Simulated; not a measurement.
**Two states of NiPtF$_{6}$**

```
Ni F Pt
1.0
     5.30578    0.00000    0.00000
     2.22970   -4.32115    0.00000
     0.00000    0.00000   20.35918
Ni F Pt
1 6 1
Direct
  0.45504 0.43633 0.43236
  0.49814 0.78215 0.58250
  0.61486 0.16055 0.51705
  0.64887 0.62627 0.46468
  0.09836 0.72534 0.49191
  0.04599 0.34347 0.56067
  0.23085 0.19254 0.41750
  0.81849 0.74673 0.53438
```

Method: r2SCAN, dipole correction along c; PAW, plane waves to 500 eV, 4×4×1 Γ-centred mesh, fermi-dirac occupations (width 0.1 eV), atoms fixed.

State A: no moments (no spin polarisation). State B: Ni1 up, Pt8 down (collinear spin).

**Question.** Which state is lower, and how do they differ?

**Answer.** State B is lower by 191.5 meV an atom at zero smearing; in free energy at this smearing B lies -173.8 meV an atom from A.

```tsv
state	free energy (meV/atom)	largest moment in a small sphere (μB)	net moment (μB/cell)	gap on mesh (eV)	pressure (GPa)	largest force (eV/Å)
A	173.8	0.00	0.00	metal	2.6	11.22
B	0.0	1.55	0.03	0.54	3.1	11.75
```

Origin: a slab in vacuum, so it need not be a known compound. Caveats: the exchange-correlation potential is rough where the density is thin; no spin-orbit coupling, which can shift this gap by tenths of an eV; atoms or cell far from equilibrium; gaps of Fe, Co and Ni magnets come out low on these datasets; stress is the mean over slab and vacuum; the k mesh is coarse if the cell is a metal.

Timing: of two timed runs behind this (inputs of 8 atoms), the shorter took 65 s of wall time and the longer 2.1 min, on one thread (processor not recorded). The program was a development build.
